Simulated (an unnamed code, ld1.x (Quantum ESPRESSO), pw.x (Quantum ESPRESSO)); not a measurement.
## aluminium: does the RRKJ potential hold in the solid?

Al, norm-conserving RRKJ (Kleinman–Bylander form), made with ld1.x (Quantum ESPRESSO) 7.5 (PBE, scalar-relativistic). Core [Ne], reference 3s2 3p0.5 (charge +0.5). Waves: 3p (bound): rc 2.15 bohr; 3d channel at 0.15 Ry: rc 1.95 bohr; 3s (bound): rc 2.05 bohr. Local part: the s channel. Core correction: Bessel-smoothed model core inside 1.25 bohr.

Crystal test: fcc Al in pw.x 7.5, no spin, 14³ k-points, Fermi–Dirac smearing 0.01 Ry, cutoffs 50/200 Ry. The reference is all-electron LAPW (unnamed code) with the same functional, mesh and smearing; V0 and B0 come from Birch–Murnaghan fits to the pressures at five volumes. Errors are pseudo minus all-electron; Δ is the rms difference of the E(V) curves that follow from these fits, minima aligned, over ±6 % about the mean V0. Mesh and smearing are coarse, so the numbers serve the comparison and aren't converged zero-temperature values; the lattice is a test structure that the element need not adopt.

```json
{"V (Å³/atom)": "15.701", "P all-electron (GPa)": "4.22", "P pseudo (GPa)": "3.18"}
{"V (Å³/atom)": "16.114", "P all-electron (GPa)": "1.87", "P pseudo (GPa)": "0.93"}
{"V (Å³/atom)": "16.527", "P all-electron (GPa)": "-0.17", "P pseudo (GPa)": "-1.03"}
{"V (Å³/atom)": "16.940", "P all-electron (GPa)": "-1.94", "P pseudo (GPa)": "-2.72"}
{"V (Å³/atom)": "17.353", "P all-electron (GPa)": "-3.46", "P pseudo (GPa)": "-4.18"}
```

All-electron: a0 = 4.040 Å (V0 = 16.49 Å³/atom), B0 = 76.6 GPa.

Pseudopotential: mean pressure error (GPa): -0.87; a0 (Å): 4.025; a0 error (%): -0.38; B0 error (%): +1.2; Δ (meV/atom): 3.2.

Task: At the middle volume, how do free energy and pressure move when the wave cutoff is lowered (ecutrho kept at four times it)?

Result:

| cutoff (Ry) | shift of F (meV/atom) | shift of P (GPa) |
| --- | --- | --- |
| 22 | +20.6 | -0.62 |
| 30 | +3.5 | -0.17 |
| 40 | +1.0 | +0.01 |

Input at the middle volume:

```
&control
  calculation='scf', prefix='x', pseudo_dir='./', outdir='./tmp', tstress=.true., disk_io='none'
/
&system
  ibrav=0, nat=1, ntyp=1, ecutwfc=50, ecutrho=200, nbnd=8,
  occupations='smearing', smearing='fd', degauss=0.01
/
&electrons
  conv_thr=1e-09, mixing_beta=0.4, electron_maxstep=70
/
ATOMIC_SPECIES
Al 1.0 Al.UPF
CELL_PARAMETERS angstrom
  0.00000000 2.02172157 2.02172157
  2.02172157 0.00000000 2.02172157
  2.02172157 2.02172157 0.00000000
ATOMIC_POSITIONS crystal
Al 0.0000 0.0000 0.0000
K_POINTS automatic
14 14 14 0 0 0
```

```bash
pw.x < Al.scf.in > Al.scf.out
```

Lines of the output:

```
Message from routine setup:
     using ibrav=0 with symmetry is DISCOURAGED, use correct ibrav instead
     lattice parameter (alat)  =       5.4030  a.u.
     unit-cell volume          =     111.5297 (a.u.)^3
     number of electrons       =         3.00
     number of Kohn-Sham states=            8
     kinetic-energy cutoff     =      50.0000  Ry
     charge density cutoff     =     200.0000  Ry
     scf convergence threshold =      1.0E-09
     Exchange-correlation= PBE
     number of k points=   104  Fermi-Dirac smearing, width (Ry)=  0.0100
     iteration #  1     ecut=    50.00 Ry     beta= 0.40
     total energy              =     -10.20747853 Ry
     estimated scf accuracy    <       0.01385102 Ry
     iteration #  2     ecut=    50.00 Ry     beta= 0.40
     total energy              =     -10.20583518 Ry
     estimated scf accuracy    <       0.00454859 Ry
     iteration #  3     ecut=    50.00 Ry     beta= 0.40
     total energy              =     -10.20598589 Ry
     estimated scf accuracy    <       0.00000483 Ry
     iteration #  4     ecut=    50.00 Ry     beta= 0.40
     total energy              =     -10.20598862 Ry
     estimated scf accuracy    <       0.00000068 Ry
     iteration #  5     ecut=    50.00 Ry     beta= 0.40
     total energy              =     -10.20598866 Ry
     estimated scf accuracy    <          3.1E-09 Ry
     iteration #  6     ecut=    50.00 Ry     beta= 0.40
     the Fermi energy is     7.8917 ev
!    total energy              =     -10.20598866 Ry
     estimated scf accuracy    <          3.7E-10 Ry
     smearing contrib. (-TS)   =      -0.00207801 Ry
     The total energy is F=E-TS. E is the sum of the following terms:
     one-electron contribution =       2.94580541 Ry
     hartree contribution      =       0.00802825 Ry
     xc contribution           =      -7.75743567 Ry
     ewald contribution        =      -5.40030864 Ry
     convergence has been achieved in   6 iterations
          total   stress  (Ry/bohr**3)                   (kbar)     P=      -10.32
     Message from routine punch:
     Nothing written, as per user request (disk_io='none')
```

The run at the middle volume (104 k-points, 6 iterations) took about 7.5 s on one core of a shared host (Intel(R) Xeon(R) Platinum 8259CL CPU @ 2.50GHz, 96 threads, 755 GiB, load 82).
